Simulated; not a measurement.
Elements on the sites of an ideal bcc lattice, at a guessed lattice constant:

```yaml
crystal:
  lattice:
    - [-4.67376, 4.67376, -1.55792]
    - [-4.67376, -1.55792, 4.67376]
    - [1.55792, 4.67376, 4.67376]
  atoms:
    - { symbol: Ti, position: [0.00000, 0.00000, 0.00000] }
    - { symbol: Ti, position: [0.20000, 0.20000, 0.20000] }
    - { symbol: Ti, position: [0.70000, 0.70000, 0.20000] }
    - { symbol: Ti, position: [0.00000, 0.50000, 0.50000] }
    - { symbol: Ti, position: [0.70000, 0.20000, 0.70000] }
    - { symbol: V, position: [0.80000, 0.30000, 0.30000] }
    - { symbol: V, position: [0.60000, 0.60000, 0.60000] }
    - { symbol: V, position: [0.20000, 0.70000, 0.70000] }
    - { symbol: V, position: [0.30000, 0.30000, 0.80000] }
    - { symbol: V, position: [0.90000, 0.40000, 0.90000] }
    - { symbol: Rh, position: [0.10000, 0.60000, 0.10000] }
    - { symbol: Rh, position: [0.40000, 0.40000, 0.40000] }
    - { symbol: Rh, position: [0.50000, 0.00000, 0.50000] }
    - { symbol: Rh, position: [0.10000, 0.10000, 0.60000] }
    - { symbol: Rh, position: [0.40000, 0.90000, 0.90000] }
    - { symbol: Pt, position: [0.50000, 0.50000, 0.00000] }
    - { symbol: Pt, position: [0.60000, 0.10000, 0.10000] }
    - { symbol: Pt, position: [0.30000, 0.80000, 0.30000] }
    - { symbol: Pt, position: [0.90000, 0.90000, 0.40000] }
    - { symbol: Pt, position: [0.80000, 0.80000, 0.80000] }
```

Cell and atoms were relaxed without symmetry on coarser meshes and computed once more. Level of theory: DFT PBE, scalar-relativistic, plane waves, PAW.

Cutoff 420 eV; k points 5×6×5 on the computed 20-atom cell (Γ-centred); Gaussian smearing, width 0.10 eV; no spin polarisation.

The relaxation ran on 2×2×2 (shifted) and then 4×3×3 k points with a smearing of 0.1 eV, from sites shaken by 0.02 Å.

Question: What does the relaxation give?

Answer: A volume of 14.91 Å³/atom and no gap on the mesh. It lies 0.53 eV/atom below the elements' standard states (static lattices, no corrections for gases). The atoms leave their sites by 0.18 Å (root mean square) and 0.34 Å at most, and the cell stretches by up to 22.4 % at fixed volume, so the lattice hasn't survived.

```
CELL_PARAMETERS angstrom
-4.18495 4.23384 -1.83528
-4.20967 -1.36525 5.71797
1.34539 4.25378 5.71152
ATOMIC_POSITIONS crystal
Ti 0.02591 0.97777 0.02041
Ti 0.22665 0.19727 0.23761
Ti 0.67389 0.70480 0.18223
Ti 0.00863 0.51030 0.47313
Ti 0.68526 0.18301 0.70066
V 0.77440 0.29087 0.27756
V 0.59695 0.60569 0.60575
V 0.20285 0.72892 0.69262
V 0.30037 0.31878 0.79926
V 0.91873 0.39112 0.89046
Rh 0.09712 0.57183 0.10288
Rh 0.41770 0.40242 0.41059
Rh 0.49913 0.99348 0.50884
Rh 0.07587 0.13124 0.61855
Rh 0.38024 0.90195 0.89469
Pt 0.50753 0.50009 0.98804
Pt 0.61173 0.10149 0.08515
Pt 0.30086 0.79527 0.31434
Pt 0.89734 0.90449 0.40103
Pt 0.81779 0.78443 0.81028
```

Spin-orbit coupling is left out, which matters for the bands of heavy elements.

Cost: 2 runs of about 27 core-minutes in all (earlier runs that led there not counted), on Arm Neoverse V2 (shared hosts).